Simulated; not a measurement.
Input

```yaml
crystal:
  lattice:
    - [0.0, 2.3864604735, 2.3864604735]
    - [2.3864604735, 0.0, 2.3864604735]
    - [2.3864604735, 2.3864604735, 0.0]
  atoms:
    - { symbol: Sb, position: [0.0, 0.0, 0.0] }
hamiltonian:
  xc: lda
  pseudopotentials:
    kind: paw
    paw:
      Sb: "pseudopotentials/Sb.paw"
basis:
  ecutwfc: 420
  fft_grid_basis: typed
kpoints:
  mp_grid: { grid: [11, 11, 11], shift: [0, 0, 0] }
magnetization:
  spin_polarized: false
scf:
  occupations: { method: fermi_dirac, width: 0.1 }
relax:
  max_steps: 60
  f_tol: 0.01
  cell: {}
```

and its output:

```
Warning: the record states the generating functional pbe (its physics header spells it `PBE`), which answers neither for hamiltonian.xc's functional nor for the lda family's — results may be inconsistent (PPs are generated against a specific XC)
Engine: dft, aarch64-unknown-linux-gnu
Pseudopotentials: kind: paw
Pseudopotential: Sb, paw, valence charge 15, recommended cutoff 420 eV (normal) 
Functional definition: SPW92
  exchange = slater_x
  correlation = pw_c
Crystal: 1 atoms, lattice volume = 27.183 Å³
Basis set: ecut = 420 eV, 531 PW (Γ)
Bands: 12, of which v1, the nominal top of the filled ones, is band 8 counted from 1 (7 counted from 0)
Symmetry: 48 space group operations
Space group: Fm-3m (ITA 225), of the structure as read, at distance tolerance 3.0e-5 Å
k-points: 56 of 1331
Non-local potential: Sb, projectors of the file, l = 0: 2, l = 1: 2, l = 2: 2, l = 3: 2
PAW form: soft (Blöchl's): semilocal exchange-correlation on the pseudo side does not see the compensation charge
PAW frozen core: Sb, regenerated for the run's functional, and the local potential with it (the file was generated under x = pbe(κ = 0.804, μ = 0.2195149727645171), c = pbe(β = 0.06672455060314922))
PAW one-centre angular grid: Sb, 590 points (default); XC on 64 Gauss nodes
Initial density: superposition of atomic densities (neutral atoms: chi_scale 0, normalization atom), corrected by the library's trained network
Initial wavefunctions: pseudopotential atomic-orbital guess
Functional: x = slater, c = lda
SCF iter   1: F=—  HF=-6335.527619 eV  |F-HF|=—  |Δ(HF+E_count)|=         —  Δρ=6.39e-3  dr2=4.43e-3  ethr=1.77e-3  ⟨swp⟩=5.0  Hψ=3896  notcnv=0
SCF iter   2: F=—  HF=-6335.525455 eV  |F-HF|=—  |Δ(HF+E_count)|=   2.16e-3  Δρ=3.58e-3  dr2=1.44e-3  ethr=2.95e-5  ⟨swp⟩=1.6  Hψ=1167  notcnv=0
SCF iter   3: F=—  HF=-6335.524881 eV  |F-HF|=—  |Δ(HF+E_count)|=   5.74e-4  Δρ=5.85e-4  dr2=8.09e-5  ethr=9.57e-6  ⟨swp⟩=2.0  Hψ=937  notcnv=0
SCF iter   4: F=—  HF=-6335.524841 eV  |F-HF|=—  |Δ(HF+E_count)|=   4.03e-5  Δρ=2.89e-4  dr2=2.13e-5  ethr=5.40e-7  ⟨swp⟩=2.0  Hψ=1069  notcnv=0
SCF iter   5: F=—  HF=-6335.524829 eV  |F-HF|=—  |Δ(HF+E_count)|=   1.16e-5  Δρ=1.36e-4  dr2=4.55e-6  ethr=1.42e-7  ⟨swp⟩=2.1  Hψ=1071  notcnv=0
SCF iter   6: F=—  HF=-6335.524826 eV  |F-HF|=—  |Δ(HF+E_count)|=   3.06e-6  Δρ=3.08e-5  dr2=2.28e-7  ethr=3.03e-8  ⟨swp⟩=2.0  Hψ=1065  notcnv=0
SCF iter   7: F=-6335.524826 eV  HF=-6335.524826 eV  |F-HF|=3.45e-9  |Δ(HF+E_count)|=   1.63e-7  Δρ=3.26e-6  dr2=2.56e-9  ethr=6.67e-10  ⟨swp⟩=4.7  Hψ=2092  notcnv=0
SCF 1 converged in 7 iterations: F = -6335.524826 eV  dr2 = 2.56e-9
relax step   1: F+E_penalty+E_count = -6335.52482575 eV  Δ(F+E_penalty+E_count) = +0.000e0 eV  max|allowed force component| = 0.000e0 eV/Å  Δτ_max = 0.0000 Å  P = -3.519 GPa  Ω = 27.183 Å³  (7 SCF iters, dr2 threshold 1.00e-7 eV, accepted)
...
SCF iter   1: F=—  HF=-6335.542343 eV  |F-HF|=—  |Δ(HF+E_count)|=         —  Δρ=1.88e-5  dr2=6.89e-8  ethr=2.90e-9  ⟨swp⟩=3.0  Hψ=5640  notcnv=0
SCF iter   2: F=-6335.542343 eV  HF=-6335.542343 eV  |F-HF|=1.97e-10  |Δ(HF+E_count)|=   4.81e-9  Δρ=9.21e-6  dr2=1.46e-8  ethr=4.60e-10  ⟨swp⟩=4.0  Hψ=1850  notcnv=0
SCF 4 converged in 2 iterations: F = -6335.542343 eV  dr2 = 1.46e-8
relax step   4: F+E_penalty+E_count = -6335.54234295 eV  Δ(F+E_penalty+E_count) = -5.077e-5 eV  max|allowed force component| = 0.000e0 eV/Å  Δτ_max = 0.0000 Å  P = -0.007 GPa  Ω = 25.709 Å³  energy of the carried Pulay correction = +3.947e-4 eV  (2 SCF iters, dr2 threshold 7.64e-8 eV, accepted)
Initial wavefunctions: pseudopotential atomic-orbital guess (no wavefunctions were taken with the density)
iter 1 solved again at ethr=3.14e-7 eV; its pass at ethr=3.10e-3 eV (dr2=4.71e-5 eV) is discarded
SCF iter   1: F=—  HF=-6335.541929 eV  |F-HF|=—  |Δ(HF+E_count)|=         —  Δρ=6.43e-5  dr2=1.37e-7  ethr=3.14e-7  ⟨swp⟩=2.8  Hψ=5551  notcnv=0
SCF iter   2: F=—  HF=-6335.541928 eV  |F-HF|=—  |Δ(HF+E_count)|=   1.76e-6  Δρ=3.15e-5  dr2=3.13e-8  ethr=9.14e-10  ⟨swp⟩=2.2  Hψ=960  notcnv=0
SCF iter   3: F=—  HF=-6335.541928 eV  |F-HF|=—  |Δ(HF+E_count)|=   3.08e-8  Δρ=8.20e-7  dr2=3.81e-11  ethr=2.09e-10  ⟨swp⟩=1.1  Hψ=683  notcnv=0
SCF iter   4: F=-6335.541928 eV  HF=-6335.541928 eV  |F-HF|=9.09e-13  |Δ(HF+E_count)|=  1.18e-11  Δρ=5.05e-8  dr2=2.52e-13  ethr=1.00e-12  ⟨swp⟩=5.8  Hψ=2458  notcnv=0
SCF 5 converged in 4 iterations: F = -6335.541928 eV  dr2 = 2.52e-13
relax step   5: F+E_penalty+E_count = -6335.54192774 eV  Δ(F+E_penalty+E_count) = +4.152e-4 eV  max|allowed force component| = 0.000e0 eV/Å  Δτ_max = 0.0000 Å  P = -0.005 GPa  Ω = 25.709 Å³  stress off target by 4.86e-3 GPa  SCF on the basis re-selected at this cell (its energy is not comparable with the rows above)  (4 SCF iters)
basis re-selected at this cell: Δ(F+E_penalty+E_count) = +4.152e-4 eV, ΔP = +0.002 GPa vs the last step (what re-selecting the basis moved, of the pressure what is left beyond the Pulay correction that the steps carried, after the strain that the cell walked since its last selection, with what the two solves' SCF thresholds leave and, on support functions, any second-order correction that the steps lacked; it is no measure of the basis error at this ecutwfc). This SCF's stress stands 4.86e-3 GPa from its target on what of the cell is left free (relax.cell.stress_tol is 5.00e-2 GPa) and its largest allowed force component is 0.00e0 eV/Å (relax.f_tol is 1.00e-2 eV/Å): within both
SCF converged after 4 iterations
Free energy (F): -6335.541928 eV
Harris-Foulkes:  -6335.541928 eV  (|F-HF|=9.09e-13)
Internal energy: -6335.517655 eV  (E = F + TS)
E sigma→0 (E₀):  -6335.529792 eV
Entropy (-TS):   -0.024272 eV (-24.272 meV/atom)
Fermi energy:    12.082369 eV
--- Per-component energies (eV) ---
  E_band       = -137.379487
  E_kinetic    = 208.781549
  E_local      = -1401.968310  (includes V_loc(G=0)·N_el)
  E_nonlocal   = 365.674451
  E_hartree    = 640.888355
  E_xc         = -138.500378
  E_vxc        = -98.110876  (∫ρ·V_xc dr)
  E_paw        = -4425.637831  (= ΣΔE_a)
  E_vpaw       = -493.533011  (= ΣTr[D̂ρ^β])
  E_aug_tail   = -0.000002  (compensation charges beyond the density's cutoff)
  E_ewald      = -1585.314313
  E_core_change = 0.558824  (= ΣΔE_core)
  E_smearing   = -0.024272  (= −TS)
  E_closure    = -0.000000  (closes the sum)
  Σ components = -6335.541928   (vs F -6335.541928, Δ=0.00e0)
--- Forces (eV/Å), atoms counted from 1 ---
  atom   1  Sb    -0.00000000     0.00000000     0.00000000
  max |Σ_I F_I| component: 4.60e-31 eV/Å
--- Stress (GPa, compression-positive) ---
       -0.004863       0.000000       0.000000
        0.000000      -0.004863       0.000000
        0.000000      -0.000000      -0.004863
  P = ⅓ Tr σ = -0.0049 GPa (-0.049 kbar)
--- Relaxed structure (4 steps of the walk, 4 accepted, 1 SCFs on fresh bases) ---
  F+E_penalty+E_count = -6335.54192774 eV   max|allowed force component| = 0.000e0 eV/Å   (the final SCF, on the basis selected at the relaxed cell)
  cell:  # Å, volume = 25.7090 Å³
    - [-1.0190744065791182e-33, 2.3425303229506462, 2.3425303229506462]
    - [2.3425303229506462, -7.897826650988163e-34, 2.3425303229506462]
    - [2.3425303229506462, 2.3425303229506462, -4.585834829606032e-34]
  atoms:
    - { symbol: Sb, position: [0.0, 0.0, 0.0] }
```

The run behind this took 2.4 s of wall time on 2 threads (processor not recorded). The program was a development build.
